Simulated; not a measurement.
## Notes on a calculation: YAs in the rocksalt structure

**The experiment.** The Crystallography Open Database holds a cell as deposited of cubic YAs (space group Fm-3m), temperature not stated (1963): a = 5.786 Å, 24.21 Å³/atom.

The computed numbers are results of PBE, scalar-relativistic (no spin polarisation) in a plane-wave PAW code at 420 eV, Γ-centred 10×10×10 mesh, 0.05 eV Gaussian smearing; PAW files: the program's generated set soft_2.

The start was a prototype's sites filled with these elements; the Crystallography Open Database holds the compound in this structure.

Starting cell, 1 % over the database's volume:

```
Y As
1.0
     0.00000    2.90261    2.90261
     2.90261    0.00000    2.90261
     2.90261    2.90261    0.00000
Y As
1 1
Direct
  0.50000 0.50000 0.50000
  0.00000 0.00000 0.00000
```

The runs in order:

```csv
run,level,k-mesh,kind,V (Å³/atom),P (GPa),E − E(final) (meV/atom),gap on the mesh (eV)
1,PBE,10×10×10,fixed cell,24.45,0.8,0.7,metal
2,PBE,10×10×10,fixed cell,24.59,0.4,0.2,metal
3,PBE,10×10×10,fixed cell,24.72,0.0,0.0,metal
```

The final structure (symmetry read at 0.01 Å). The structure is cubic, space group Fm-3m (No. 225). The conventional cell has a = 5.826 Å, b = 5.826 Å, c = 5.826 Å, α = 90.00°, β = 90.00°, γ = 90.00°. Around Y (site symmetry m-3m) lie 6 As at 2.91 Å. Around As (site symmetry m-3m) lie 6 Y at 2.91 Å. (Neighbours are counted to 15 % beyond the shortest distance.)

```json
{"atom": "Y", "site": "4b", "symmetry": "m-3m", "x": "0.5000", "y": "0.0000", "z": "0.0000"}
{"atom": "As", "site": "4a", "symmetry": "m-3m", "x": "0.0000", "y": "0.0000", "z": "0.0000"}
```

- At the final geometry the gap, band path included, is zero (metallic).
- The equation of state gives B0 = 76 GPa and B0′ = 3.8.
- Against the elements' standard states, run alike and uncorrected, the formation energy is -1.57 eV/atom.

**What lies behind the numbers.**

Formal charges Y³⁺, As³⁻ balance and leave closed shells on every ion, yet the run finds no gap: the anions' valence bands overlap the cations' empty bands by 0.9 eV on the mesh. A better functional would shrink the overlap, but with one this large it would likely leave a semimetal or metal.

Bader charges against formal ones: Y +1.72 (+3), As −1.72 (−3). The cations give up 57 % of the formal charge; Bader charges stay under formal ones because the anions' density reaches into the cations' basins, the more so the higher the formal charge and the softer the anion.

**Against experiment.** PBE gives 5.826 Å and 24.72 Å³/atom, +2.1 % in volume (+0.7 % in length) from the database's cell. PBE usually overestimates volumes by a few per cent.

Cost: 11 of the runs behind this (PBE single point; inputs of 2 atoms) needed 1 to 7.9 s of wall time each (median 1.1 s), on 2 threads of Arm Neoverse V2. Launch command: `dft run input.yaml --threads 2 --pin off --max-ram 2662MiB --backend cpu --events-out ev --progress --plain --runs-dir out`. The hosts were shared, so the times are rough. The program was a development build.
